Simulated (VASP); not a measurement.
# Ti: Hubbard U by linear response

Ti, P6/mmm (no. 191), 36 atoms in the cell. PBEsol, linear-response Hubbard U; PAW potentials Ti_sv (PBE set).

Shifted element: Ti; Shifted shell (l): 2; Cell repeated: 2 × 2 × 3; Shifts (eV): -0.2, -0.1, 0.1, 0.2.

## Input

INCAR.step1:
```
PREC = Accurate
ENCUT = 450
EDIFF = 1E-7
NELM = 200
ALGO = Normal
ISMEAR = 1
SIGMA = 0.1
LREAL = False
LASPH = True
LMAXMIX = 4
LORBIT = 11
LWAVE = True
LCHARG = True
GGA = PS
ISPIN = 2
MAGMOM = 0 0 0 0 0 0 0 0 0 0 0 0 0 0 0 0 0 0 0 0 0 0 0 0 0 0 0 0 0 0 0 0 0 0 0 0
AMIX = 0.2
BMIX = 1E-4
AMIX_MAG = 0.8
BMIX_MAG = 1E-4
```

INCAR.step2, as INCAR.step1 but for:
```
- LWAVE = True
- LCHARG = True
+ LWAVE = False
+ LCHARG = False
+ LDAU = True
+ LDAUTYPE = 3
+ LDAUL = 2 -1
+ LDAUU = -0.2 0
+ LDAUJ = -0.2 0
+ LDAUPRINT = 1
+ ISTART = 1
+ ICHARG = 11
```

INCAR.step3, as INCAR.step2 but for:
```
- ICHARG = 11
+ ICHARG = 1
```

INCAR.step4, as INCAR.step3 but for:
```
- LDAUU = -0.2 0
- LDAUJ = -0.2 0
- ICHARG = 1
+ LDAUU = -0.1 0
+ LDAUJ = -0.1 0
+ ICHARG = 11
```

INCAR.step5, as INCAR.step4 but for:
```
- ICHARG = 11
+ ICHARG = 1
```

INCAR.step6, as INCAR.step5 but for:
```
- LDAUU = -0.1 0
- LDAUJ = -0.1 0
- ICHARG = 1
+ LDAUU = 0.1 0
+ LDAUJ = 0.1 0
+ ICHARG = 11
```

INCAR.step7, as INCAR.step6 but for:
```
- ICHARG = 11
+ ICHARG = 1
```

INCAR.step8, as INCAR.step7 but for:
```
- LDAUU = 0.1 0
- LDAUJ = 0.1 0
- ICHARG = 1
+ LDAUU = 0.2 0
+ LDAUJ = 0.2 0
+ ICHARG = 11
```

INCAR.step9, as INCAR.step8 but for:
```
- ICHARG = 11
+ ICHARG = 1
```

KPOINTS:
```
k-points
0
Gamma
  4 4 3
```

POSCAR:
```
Ti
1.0
    9.1347496612      0.0000000000      0.0000000000
   -4.5673748306      7.9109252638      0.0000000000
    0.0000000000      0.0000000000      8.4787328100
Ti Ti
1 35
Direct
    0.3333333334      0.1666666666      0.1666666667
    0.3333333334      0.1666666666      0.5000000000
    0.3333333334      0.1666666666      0.8333333333
    0.3333333334      0.6666666667      0.1666666667
    0.3333333334      0.6666666667      0.5000000000
    0.3333333334      0.6666666667      0.8333333333
    0.8333333334      0.1666666666      0.1666666667
    0.8333333334      0.1666666666      0.5000000000
    0.8333333334      0.1666666666      0.8333333333
    0.8333333334      0.6666666667      0.1666666667
    0.8333333334      0.6666666667      0.5000000000
    0.8333333334      0.6666666667      0.8333333333
    0.1666666666      0.3333333334      0.1666666667
    0.1666666666      0.3333333334      0.5000000000
    0.1666666666      0.3333333334      0.8333333333
    0.1666666667      0.8333333334      0.1666666667
    0.1666666667      0.8333333334      0.5000000000
    0.1666666667      0.8333333334      0.8333333333
    0.6666666667      0.3333333334      0.1666666667
    0.6666666667      0.3333333334      0.5000000000
    0.6666666667      0.3333333334      0.8333333333
    0.6666666667      0.8333333334      0.1666666667
    0.6666666667      0.8333333334      0.5000000000
    0.6666666667      0.8333333334      0.8333333333
    0.0000000000      0.0000000000      0.0000000000
    0.0000000000      0.0000000000      0.3333333333
    0.0000000000      0.0000000000      0.6666666667
    0.0000000000      0.5000000000      0.0000000000
    0.0000000000      0.5000000000      0.3333333333
    0.0000000000      0.5000000000      0.6666666667
    0.5000000000      0.0000000000      0.0000000000
    0.5000000000      0.0000000000      0.3333333333
    0.5000000000      0.0000000000      0.6666666667
    0.5000000000      0.5000000000      0.0000000000
    0.5000000000      0.5000000000      0.3333333333
    0.5000000000      0.5000000000      0.6666666667
```

Commands (each step's output is kept before the next begins):
```
cat potpaw_PBE.64/Ti_sv/POTCAR potpaw_PBE.64/Ti_sv/POTCAR > POTCAR
cp INCAR.step1 INCAR
mpirun -np 4 vasp_std > vasp.out
cp CHGCAR CHGCAR.0
cp WAVECAR WAVECAR.0
cp INCAR.step2 INCAR
mpirun -np 4 vasp_std > vasp.out
cp CHGCAR.0 CHGCAR
cp WAVECAR.0 WAVECAR
cp INCAR.step3 INCAR
mpirun -np 4 vasp_std > vasp.out
cp CHGCAR.0 CHGCAR
cp WAVECAR.0 WAVECAR
cp INCAR.step4 INCAR
mpirun -np 4 vasp_std > vasp.out
cp CHGCAR.0 CHGCAR
cp WAVECAR.0 WAVECAR
cp INCAR.step5 INCAR
mpirun -np 4 vasp_std > vasp.out
cp CHGCAR.0 CHGCAR
cp WAVECAR.0 WAVECAR
cp INCAR.step6 INCAR
mpirun -np 4 vasp_std > vasp.out
cp CHGCAR.0 CHGCAR
cp WAVECAR.0 WAVECAR
cp INCAR.step7 INCAR
mpirun -np 4 vasp_std > vasp.out
cp CHGCAR.0 CHGCAR
cp WAVECAR.0 WAVECAR
cp INCAR.step8 INCAR
mpirun -np 4 vasp_std > vasp.out
cp CHGCAR.0 CHGCAR
cp WAVECAR.0 WAVECAR
cp INCAR.step9 INCAR
mpirun -np 4 vasp_std > vasp.out
```

## Result

- U (eV): 5.7
- Bare response (electrons/eV): 0.925
- Relaxed response (electrons/eV): 0.147

Electrons in the shifted shell, density kept fixed:

| Shift (eV) | Electrons |
|---|---|
| -0.20 | 1.789 |
| -0.10 | 1.875 |
| 0.00 | 1.965 |
| 0.10 | 2.060 |
| 0.20 | 2.159 |

Electrons in the shifted shell, density relaxed:

| Shift (eV) | Electrons |
|---|---|
| -0.20 | 1.936 |
| -0.10 | 1.951 |
| 0.00 | 1.965 |
| 0.10 | 1.980 |
| 0.20 | 1.995 |

Limits: The slopes are limited by the printed digits (0.001 electrons) and by how far each density was converged; images of the shifted atom lie 8.5 Å apart, and larger cells weren't run; one step of the last printed digit moves U by about 0.1 eV.

VASP 6.6.1 took 6905 s on 4 cores (Intel Xeon 6975P-C (Granite Rapids)), a shared host.
